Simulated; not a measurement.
Relaxed sheet of GeH (a trial structure of the chair type):

```xyz
4
Lattice="4.0426 0.0000 0.0000 -2.0213 3.5010 0.0000 0.0000 0.0000 32.0000" Properties=species:S:1:pos:R:3 pbc="T T F"
Ge    0.0000    2.3340   16.3710
Ge    2.0213    1.1670   15.6290
H     0.0000    2.3340   17.9212
H     2.0213    1.1670   14.0788
```

These are results of DFT PBE+D3(BJ), scalar-relativistic, plane waves, PAW, not measurements. Plane waves to 420 eV, a k mesh through Γ of 9×9×1 on the computed 4-atom cell and Gaussian smearing (0.02 eV); no spin polarisation. No periodic images along c.

Atoms relax at each strain; stress is positive in compression. Unstrained: gap 1.11 eV, thickness 3.842 Å.

**Question.** How does it respond to strain along x (y held) of -2, +2, +5 %?

**Answer.**
```csv
strain (%),ΔE (meV/cell),σxx (N/m),σyy (N/m),gap,thickness (Å)
-2,8.8,1.02,0.23,1.17 eV,3.857
+2,8.2,-0.91,-0.20,0.88 eV,3.829
+5,48.6,-2.10,-0.45,0.55 eV,3.810
```

An odd mesh misses points on the zone edge, so a gap read on it can be too wide. Gaps are read on the k points sampled, so a band crossing between them can be missed.

Wall time of the runs with 4 atoms in the input, where recorded: PBE+D3(BJ) relaxation (3 runs), 44 to 52 s each; PBE+D3(BJ) cell relaxation, 51 s. They ran on one thread (processor not recorded). Each time covers all that its run computed. The program was a development build.
